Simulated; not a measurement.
Theory: DFT PBE, scalar-relativistic, plane waves, PAW. All cells share a 420 eV cutoff and Γ-centred k meshes spaced at most about 0.3 Å⁻¹ (about 0.25 or finer for metals, 2π included). No spin polarisation in the final relaxations.

Temperature and zero-point effects are left out.

Two relaxed structures of Ta₂AlN₃:

A.

```xyz
6
Lattice="5.1144 0.0000 0.0000 -2.5572 4.4292 0.0000 0.0000 0.0000 2.9443" Properties=species:S:1:pos:R:3 pbc="T T T"
Ta    0.0000    2.9528    1.4722
Ta    2.5572    1.4764    1.4722
Al    0.0000    0.0000    0.0000
N     1.8801    0.0000    0.0000
N     1.6172    2.8010    0.0000
N    -0.9400    1.6282    0.0000
```

B.

```xyz
6
Lattice="5.0654 0.0000 0.0000 -2.5327 4.3867 0.0000 0.0000 0.0000 2.8398" Properties=species:S:1:pos:R:3 pbc="T T T"
Ta    2.5327    1.4622    1.4199
Ta    0.0000    2.9245    1.4199
Al    0.0000    0.0000    1.4199
N     0.8537    1.4787    0.0000
N    -1.6790    2.9081    0.0000
N     3.3579    0.0000    0.0000
```

Question: Which form is favoured at zero pressure, and by what margin per atom?

Answer: A is lower, by 122 meV/atom. A has space group P-62m (No. 189), 11.1 Å³/atom and no gap on its mesh; B has Ta and Al ordered on tungsten carbide sites, space group P-62m (No. 189), 10.5 Å³/atom and no gap. Counting N atoms around Al and Ta (those within 1.25 times the shortest such distance or 1.15 times the sum of covalent radii), A has Ta 6, Al 3 and B has Ta 6, Al 6. The lower one is the more open, so pressure narrows the difference. Both come from invented guesses. A third cell relaxed alike, in P-6m2, lies 39 meV/atom below the lower of the two.

These runs have no spin–orbit coupling, which can matter for Ta. Cells relaxed within their symmetry can be saddle points.

Cost: 3 of the runs behind this (PBE cell relaxation; inputs of 6 atoms) took 28 to 60 s of wall time each, on one thread of Intel Xeon 6975P-C (Granite Rapids). Launch command: `dft run input.yaml --threads 1 --pin off --max-ram 2560MiB --backend cpu --events-out ev --progress --plain --runs-dir out`. The hosts were shared, so the times are rough. The program was a development build.
